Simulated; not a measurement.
The calculation used an electronic-structure code, DFT PBE, scalar-relativistic, plane waves, PAW. All cells share a 420 eV cutoff and Γ-centred k meshes spaced at most about 0.3 Å⁻¹ (about 0.25 or finer for metals, 2π included). Spin is collinear in cells that carry moments; the others ran without spin or lost their moments.

All energies are static (0 K, no zero-point motion).

Two forms of V2SiN2 were relaxed alike.

A. (no moments)

```cif
data_structure
_symmetry_space_group_name_H-M 'P-6m2'
_symmetry_Int_Tables_number 187
_cell_length_a 4.1177
_cell_length_b 4.1177
_cell_length_c 3.8394
_cell_angle_alpha 90.000
_cell_angle_beta 90.000
_cell_angle_gamma 120.000
_cell_volume 56.38
loop_
_atom_site_label
_atom_site_type_symbol
_atom_site_symmetry_multiplicity
_atom_site_Wyckoff_symbol
_atom_site_fract_x
_atom_site_fract_y
_atom_site_fract_z
_atom_site_occupancy
V1 V 1 c 0.33333 0.66667 0.00000 1
V2 V 1 f 0.66667 0.33333 0.50000 1
Si1 Si 1 b 0.00000 0.00000 0.50000 1
N1 N 1 d 0.33333 0.66667 0.50000 1
N2 N 1 e 0.66667 0.33333 0.00000 1
```

B. (parallel moments up to 0.3 μB)

```cif
data_structure
_symmetry_space_group_name_H-M 'P4/mmm'
_symmetry_Int_Tables_number 123
_cell_length_a 3.9617
_cell_length_b 3.9617
_cell_length_c 3.8547
_cell_angle_alpha 90.000
_cell_angle_beta 90.000
_cell_angle_gamma 90.000
_cell_volume 60.50
loop_
_atom_site_label
_atom_site_type_symbol
_atom_site_symmetry_multiplicity
_atom_site_Wyckoff_symbol
_atom_site_fract_x
_atom_site_fract_y
_atom_site_fract_z
_atom_site_occupancy
V1 V 2 e 0.00000 0.50000 0.50000 1
Si1 Si 1 a 0.00000 0.00000 0.00000 1
N1 N 1 d 0.50000 0.50000 0.50000 1
N2 N 1 b 0.00000 0.00000 0.50000 1
```

Question: Which form is favoured at zero pressure, and by what margin per atom?

Answer: B is lower, by 0.35 eV/atom. A has space group P-6m2 (No. 187), 11.3 Å³/atom and no gap on its mesh; B has space group P4/mmm (No. 123), 12.1 Å³/atom and no gap. The shortest distance is 1.92 Å (V–N) in A and 1.93 Å (Si–N) in B. Their magnetic states differ too, which can make part of the margin. The lower one is the more open, so pressure narrows the difference. In A, around V on its first site lie 2 N at 1.92 Å and 3 N at 2.38 Å; Si has 3 N at 2.38 Å and 3 V at 2.38 Å; around N on its first site lie 2 V at 1.92 Å, 3 V at 2.38 Å and 3 Si at 2.38 Å; 2 more sites not described. In B, around V lie 4 N at 1.98 Å, 4 Si at 2.76 Å and 4 V at 2.80 Å; Si is surrounded by 2 N at 1.93 Å and 8 V at 2.76 Å; N on its first site has 4 V at 1.98 Å; 1 more site not described. Both come from invented guesses. Shaken at random and relaxed again, A falls into a cell with space group C2 (No. 5), 0.57 eV/atom lower and the lowest form computed, so it is a saddle point or a shallow minimum.

The magnetic state reached may not be the lowest. Cells without such a test can be saddle points. Some candidate types were left out of the draw beforehand, so a known form may be missing.
